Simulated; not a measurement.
Rb2O (Fm-3m): G0W0 and the choice of datasets

```yaml
crystal:
  lattice:
    - [0.00000, 3.03300, 3.03300]
    - [3.03300, 0.00000, 3.03300]
    - [3.03300, 3.03300, 0.00000]
  atoms:
    - { symbol: O, position: [0.00000, 0.00000, 0.00000] }
    - { symbol: Rb, position: [0.25000, 0.25000, 0.25000] }
    - { symbol: Rb, position: [0.75000, 0.75000, 0.75000] }
```

Held fixed:

| Property | Result |
| --- | --- |
| orbitals | PBE |
| k mesh | 4×4×4 |
| empty bands | 359 |
| response cutoff | 200 eV |
| frequencies | contour deformation |
| q → 0 term | analytic weight of Carrier, Rohra and Görling |
| band sums | cut at the band count |
| spin-orbit coupling | off |

The gap is read from k = (0, -0.5, -0.5) to Γ, linearised, between the Kohn-Sham band edges among the points solved. ε∞ is the electronic dielectric constant on this mesh.

```csv
"datasets, wave cutoff",KS gap (eV),G0W0 gap (eV),ε∞
"all-electron, 3300 eV",2.73,3.86,3.8
"hard PAW, 700 eV",2.73,3.86,3.8
"hand-made PAW, accurate, 900 eV",2.73,3.88,3.8
"hand-made PAW, 930 eV",2.73,?,?
"JTH PAW, 700 eV",2.66,3.76,3.7
"soft PAW (1st gen.), 420 eV",2.73,3.81,3.8
"norm-conserving, 1240 eV",2.73,3.75,3.8
```

Fill in the row for hand-made PAW, 930 eV.

G0W0 gap 3.88 eV, ε∞ 3.8.

The cell is a model at fixed atoms and needn't be the relaxed known crystal. Soft PAW datasets can miss an all-electron G0W0 gap by more than 5 %. With norm-conserving pseudopotentials the core–valence exchange is only approximate, which can shift gaps by tenths of an eV and RPA lattice constants by most of a per cent. Points k are given in fractions of the reciprocal vectors. The mesh is coarse, so these are values at the stated settings, not converged ones. Band sums or response are cut, so the gap isn't at its basis limit. The gap is read on the mesh, and the crystal's band edges can lie off it.
